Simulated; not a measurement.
**LaTl3 (AuCu3 type): zero-pressure volume and bulk modulus with RPBE + D4**

One table from this session's results is given with a row withheld; the runs are named, their logs left out.

Method: DFT RPBE + D4, scalar-relativistic, plane waves, PAW.

1 further run of the same task is left out (it didn't finish).

**Starting point**

The structure is cubic, space group Pm-3m (No. 221). Conventional cell: a = 4.799 Å, b = 4.799 Å, c = 4.799 Å, α = 90.00°, β = 90.00°, γ = 90.00°. La (site symmetry m-3m) has 12 Tl at 3.39 Å as nearest neighbours. Tl (site symmetry 4/mmm) is surrounded by 4 La at 3.39 Å and 8 Tl at 3.39 Å.

Structure file:

```
La Tl
1.0
     4.79900    0.00000    0.00000
     0.00000    4.79900    0.00000
     0.00000    0.00000    4.79900
La Tl
1 3
Direct
  0.00000 0.00000 0.00000
  0.00000 0.50000 0.50000
  0.50000 0.50000 0.00000
  0.50000 0.00000 0.50000
```

An earlier run on this cell at PBE gave 3.42 GPa at 27.631 Å³/atom (6×6×6 mesh), a metal on this mesh. The cell is compressed at this level.

Set-up of the first run:

input.yaml

```yaml
crystal:
  lattice:
    - [4.7989986337, 0.0, 0.0]
    - [0.0, 4.7989986337, 0.0]
    - [0.0, 0.0, 4.7989986337]
  atoms:
    - { symbol: La, position: [0.0, 0.0, 0.0] }
    - { symbol: Tl, position: [0.0, 0.5, 0.5] }
    - { symbol: Tl, position: [0.5, 0.5, 0.0] }
    - { symbol: Tl, position: [0.5, 0.0, 0.5] }
basis:
  ecutwfc: 420
  ecutrho_ratio: 4
kpoints:
  mp_grid: { grid: [6, 6, 6] }
hamiltonian:
  xc: rpbe
  dispersion: d4
scf:
  occupations: { method: gaussian, width: 0.05 }
output:
  forces: true
  stress: true
  eigenvalues: true
```

Command:

```sh
> dft run input.yaml --threads 4 --pin off --max-ram 6144MiB --backend cpu --events-out ev --progress --plain --runs-dir out
```

Steps of the session up to this table: At the given cell; Stepping to 27.990 Å³/atom; Stepping to 28.688 Å³/atom; Volume × 0.98 of the new zero; Volume × 1.02 of the new zero; Volume × 0.96 of the new zero; Volume × 1.04 of the new zero.

One of the session's tables, all rows but one given; the rest of the session is left out.

It belongs to the step «Energy and pressure against volume». 

```
volume (Å³/atom)  energy (meV/atom)  pressure (GPa)
          27.540               7.38            2.14
          28.114                  ?               ?
          28.688               0.00            0.01
          29.261               1.58           -0.87
          29.835               6.13           -1.65
```

Estimate the missing values for volume (Å³/atom) = 28.114.

Worked estimate for «energy (meV/atom)». A straight line through the neighbours (27.540, 7.38) and (28.688, 0.00) gives 7.38 + (0.00 − 7.38) × (28.114 − 27.540) / (28.688 − 27.540) = 3.69; a parabola fitted to 3 rows on both sides gives 1.93.

**Answer.** energy (meV/atom): 1.78; pressure (GPa): 1.01. In «energy (meV/atom)» the line misses by +1.91 and the parabola by +0.15.

Time and hardware: 8 of the runs behind this (inputs of 4 atoms) took 0.64 to 0.75 s of wall time each (median 0.73 s), on 4 threads of Intel Xeon 6975P-C (Granite Rapids). For example: PBE single point, 0.64 s. The hosts were shared, and the program was a development build.
